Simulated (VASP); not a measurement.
# GaP: infrared activities and static dielectric tensor

GaP, F-43m (no. 216), 2 atoms in the cell. PBE, infrared activities and static dielectric tensor; PAW potentials Ga_d, P (PBE set).

Geometry: relaxed with this functional.

## Input

INCAR:
```
SYSTEM = GaP
  PREC = Accurate
  ENCUT = 510
  EDIFF = 1E-8
  ISMEAR = 0
  SIGMA = 0.02
  LREAL = .False.
  LASPH = .True.
  ALGO = Normal
  NELM = 120
  LWAVE = .False.
  LCHARG = .False.
  GGA = PE
  IBRION = 8
  NSW = 1
  LEPSILON = .True.
  KPAR = 2
```

KPOINTS:
```
Automatic mesh
0
Gamma
  16 16 16
  0 0 0
```

POSCAR:
```
GaP
1.0
    0.0000000000      2.7529149885      2.7529149885
    2.7529149885      0.0000000000      2.7529149885
    2.7529149885      2.7529149885      0.0000000000
Ga P
1 1
Direct
    0.0000000000      0.0000000000      0.0000000000
    0.7500000000      0.7500000000      0.7500000000
```

Commands:
```
cat potpaw_PBE.64/Ga_d/POTCAR potpaw_PBE.64/P/POTCAR > POTCAR
mpirun -np 2 vasp_std > vasp.out
```

## Result

- Static dielectric constant, mean: 12.93
- Ion-clamped dielectric constant, mean: 10.64
- Lowest optical mode (cm⁻¹, negative if imaginary): 344

Zone-centre modes:

| cm⁻¹ | infrared activity (e²/amu) |
|---|---|
| 343.7 | 0.230 |
| 343.7 | 0.230 |
| 343.7 | 0.230 |

Born effective charges (e):

| atom | xx | yy | zz | largest off-diagonal |
|---|---|---|---|---|
| Ga1 | 2.22 | 2.22 | 2.22 | 0.00 |
| P2 | -2.22 | -2.22 | -2.22 | 0.00 |

Limits: the cell was relaxed beforehand at a higher cutoff and on a dense mesh; whether these settings would do for relaxing it wasn't tried.

VASP 6.6.1 took 1079 s on 2 cores (Intel Xeon Platinum 8488C (Sapphire Rapids)), a shared host.
